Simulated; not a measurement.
# Relaxing gold (simple cubic)

Method: DFT, revPBE, plane waves (420 eV) with PAW, scalar-relativistic. (PAW data from PBE, frozen cores regenerated.)

k-point mesh 12×12×12, Fermi-Dirac smearing 0.1 eV, no spin polarisation. Cell and atoms relax.

Starting structure:

```
CELL_PARAMETERS angstrom
2.63589 0.00000 0.00000
0.00000 2.63589 0.00000
0.00000 0.00000 2.63589
ATOMIC_POSITIONS crystal
Au 0.00000 0.00000 0.00000
```

**Question.** The pressure at the start is 21.3 GPa. By how much does the volume change?

**Answer.** From 18.31 to 21.25 Å³ per atom, 16.0 %. The final cell has a = 2.770 Å.

**Question.** How much energy does the relaxation gain?

**Answer.** 165.8 meV per atom.

Path of the relaxation (the plane waves are chosen anew near the end, which can shift the energy a little):

```
step  E − E(final) (meV/atom)  V (Å³/atom)  P (GPa)  max force (eV/Å)
   0                   165.81       18.314    21.33             0.000
   1                     1.02       21.125     0.58             0.000
   2                     0.85       21.216     0.16             0.000
   3                     0.84       21.252     0.00             0.000
   4                     0.00       21.252     0.00             0.000
```

Time and hardware: the revPBE relaxation behind this took 2.7 s on 2 threads of Arm Neoverse V2. The host was shared, and the program was a development build.
